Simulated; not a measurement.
Computed with DFT PBE, scalar-relativistic, plane waves, PAW. Cutoff 420 eV, Γ-centred meshes of about 0.25 Å⁻¹ or finer for metals and 0.3 Å⁻¹ for insulators (2π included), Gaussian smearing. No spin polarisation.

Temperature and zero-point effects are left out.

Two relaxed structures of MgZnS:

A.

Space group Cmcm (No. 63). a = 3.805 Å, b = 12.303 Å, c = 4.977 Å, α = 90.00°, β = 90.00°, γ = 90.00°
```csv
atom,site,symmetry,x,y,z
Mg,4c,m2m,0.5000,0.8087,0.7500
Zn,4a,2/m..,0.0000,0.0000,0.5000
S,4c,m2m,0.0000,0.6709,0.7500
```

B.

Space group P4/nmm:1 (No. 129). a = 3.629 Å, b = 3.629 Å, c = 8.665 Å, α = 90.00°, β = 90.00°, γ = 90.00°
| atom | site | symmetry | x | y | z |
| --- | --- | --- | --- | --- | --- |
| Mg | 2c | 4mm | 0.0000 | 0.5000 | 0.6407 |
| Zn | 2a | -4m2 | 0.5000 | 0.5000 | 0.0000 |
| S | 2c | 4mm | 0.0000 | 0.5000 | 0.3414 |

Question: Which form is favoured at zero pressure, and by what margin per atom?

Answer: B is lower, by 81 meV/atom. A has space group Cmcm (No. 63), 19.4 Å³/atom and no gap on its mesh; B has space group P4/nmm (No. 129), 19.0 Å³/atom and no gap. Counting S atoms around Mg and Zn (those within 1.25 times the shortest such distance or 1.15 times the sum of covalent radii, 1.27 where that leaves under three; the shortest distance is added where it exceeds 1.18 times the sum of covalent radii), A has Mg 4, Zn 4 from 3.1 Å and B has Mg 5, Zn 4 from 3.5 Å. In A, Mg is surrounded by 4 S at 2.50–2.55 Å, 4 Zn at 3.27 Å, 4 Mg at 3.45 Å and 2 Mg at 3.81 Å; around Zn lie 2 Zn at 2.49 Å; S has 4 Mg at 2.50–2.55 Å. In B, around Mg lie 5 S at 2.57–2.59 Å, 8 Mg at 3.54–3.63 Å and 4 Zn at 3.60 Å; Zn has 4 Zn at 2.57 Å; S has 5 Mg at 2.57–2.59 Å. Both come from trial cells of a structure search, whose lowest cell (P-42_1m, 17.9 Å³/atom) lies 86 meV/atom below the lower of the two.

The zero gap of Cmcm may come from the functional, which often closes small gaps, or the cell may be a true semimetal. Cells relaxed within their symmetry can be saddle points. Some structure types and database cells were kept out of the candidates from the start, so a known form may be missing.

Run times: 3 of the runs behind this (PBE cell relaxation; inputs of 6 to 12 atoms) needed 16 to 39 s of wall time each, on 1 to 4 threads of Intel Xeon 6975P-C (Granite Rapids). Launch command of the longest: `dft run input.yaml --threads 1 --pin off --max-ram 2560MiB --backend cpu --events-out ev --progress --plain --runs-dir out`. The hosts were shared with other jobs. The program was a development build.
